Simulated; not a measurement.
**Slab of fluorite Al2Pd (110), 2 layers**

The slab is cut from the fluorite crystal, which needn't be the stable phase, as relaxed on PAW files (16.59 Å³/atom), with 16 Å of vacuum and a dipole correction:

```yaml
crystal:
  lattice:
    - [4.12875, 0.00000, 0.00000]
    - [0.00000, 5.83894, 0.00000]
    - [0.00000, 0.00000, 18.06440]
  atoms:
    - { symbol: Pd, position: [0.00000, 0.12500, 0.44286] }
    - { symbol: Al, position: [0.50000, 0.87500, 0.44286] }
    - { symbol: Al, position: [0.50000, 0.37500, 0.44286] }
    - { symbol: Pd, position: [0.50000, 0.62500, 0.55714] }
    - { symbol: Al, position: [0.00000, 0.37500, 0.55714] }
    - { symbol: Al, position: [0.00000, 0.87500, 0.55714] }
```

All numbers are LDA results (scalar-relativistic) from the program, with a Γ-centred 8×6×1 k mesh, Fermi–Dirac smearing of 0.05 eV, no spin polarisation. Methods: LAPW: all electrons, basis error target 1 meV/atom; PAW: frozen-core files, cutoff 420 eV.

The bulk energy comes from a cell in the slab's orientation on a 8×6×8 mesh. The surface energy is (E(slab) − N·E(bulk))/2A at zero smearing, the mean of both faces; thin slabs carry quantum-size effects.

The PAW files were made under PBE.

**Question.** As cut, the LAPW slab lies 4.666 eV above 6 atoms of bulk. What surface energy is that?

**Answer.** Over two faces of 24.11 Å² it is 96.8 meV/Å², and times 16.02 J/m² per eV/Å² that gives γ = 1.550 J/m².

```json
{"method": "LAPW", "γ as cut (J/m²)": "1.550", "γ relaxed (J/m²)": "1.532", "Φ as cut (eV)": "4.77", "Φ relaxed (eV)": "4.73"}
```

**Question.** How do the spacings between the planes relax?

**Answer.** From the bottom face up: d12 -6.1 % of 2.064 Å. The outer plane rumples by 0.035 Å.

**Question.** What changes if relativity is switched off, at the same positions?

**Answer.** LAPW then gives: no gap, work function 4.68 eV.

Cost: 7 timed runs behind this (inputs of 6 atoms) took 3.2 s to 3.1 min of wall time each (median 44 s), on 2 threads of Intel Xeon Platinum 8488C (Sapphire Rapids). Launch command: `dft run input.yaml --threads 2 --pin off --max-ram 4096MiB --backend cpu --events-out ev --progress --plain --runs-dir out`. The hosts were shared with other jobs. The program was a development build.
